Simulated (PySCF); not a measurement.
Runs of PySCF 2.14.0 on OSi. The cell holds a molecule in a box, 2 atoms: a = 11.000 Å, b = 10.000 Å, c = 10.000 Å, α = 90.00°, β = 90.00°, γ = 90.00°. 

| task | level | three-body dispersion term | conv_tol | grid for exchange and correlation | frozen core bands | exxdiv | gap on the mesh (eV) |
| --- | --- | --- | --- | --- | --- | --- | --- |
| atomic charges | BP86+D3 | no | 1e-07 Ha | Becke, atom-centred | - | - | (a) |
| CCSD(T) correlation energy | HF | - | 1e-08 Ha | - | 6 | ewald | 13.79 |
| atomic charges | AM05+D4 | yes | 1e-07 Ha | Becke, atom-centred | - | - | 4.76 |
| MP2 correlation energy | HF | - | 1e-08 Ha | - | 6 | ewald | 13.79 |

Alike in all rows: potentials or basis pob-tzvp-rev2 (all-electron); no spin polarisation; cell as given; k mesh 1 × 1 × 1; smearing fixed.

**Question.** Estimate the missing entries.

**Answer.** (a) 4.78.

Caveats: this is a molecule in a periodic box at the Γ point, so its band gap is the HOMO-LUMO gap; the basis of atomic orbitals isn't converged, which shifts pressures, moduli and gaps; the basis is small and the box finite, so much correlation energy is missing and levels can be off by tenths of an eV (some runs); the D4 parameters stored for this functional may belong to another (some runs).

Time and hardware: 4 timed runs behind this (inputs of 2 atoms) needed 3.4 to 6.5 s of wall time each, on 2 threads of Intel Xeon at 2.7 GHz. The hosts were shared with other jobs.
